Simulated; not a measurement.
Input and command of a calculation (plane waves; scalar-relativistic PAW potentials unless the input names others):

```yaml
crystal:
  lattice:
    - [4.3111099222, 0.0, 0.0]
    - [-2.1555549611, 3.7335307112, 0.0]
    - [0.0, 0.0, 24.879496]
  atoms:
    - { symbol: GAx, position: [0.3333333333, 0.6666666667, 0.3590732736] }
    - { symbol: Sb, position: [0.6666666667, 0.3333333333, 0.386108542] }
  periodic: [true, true, false]
basis:
  ecutwfc: 420
kpoints:
  mp_grid: { grid: [12, 12, 1] }
hamiltonian:
  xc: pbesol
scf:
  occupations: { method: gaussian, width: 0.02 }
  max_iter: 50
output:
  forces: true
  eigenvalues: true
  stress: true
```

```bash
dft run input.yaml --threads 4 --pin off --max-ram 11264MiB --backend cpu --events-out ev --progress --plain --runs-dir out
```

Q: What will the program do with this input?

A: The program refuses it, because of an unknown element (crystal.atoms[0].symbol: "Ga" → "GAx"). With the sound run's settings it is accepted.

Abridged log:
```
Error: YAML parse error: error: line 7 column 17: `GAx` is not an element symbol (H … Og, case-exact)
 --> <input>:7:17
  |
5 |     - [0.0, 0.0, 24.879496]
6 |   atoms:
7 |     - { symbol: GAx, position: [0.3333333333, 0.6666666667, 0.3590732736] }
  |                 ^ `GAx` is not an element symbol (H … Og, case-exact)
8 |     - { symbol: Sb, position: [0.6666666667, 0.3333333333, 0.386108542] }
9 |   periodic: [true, true, false]
  |
```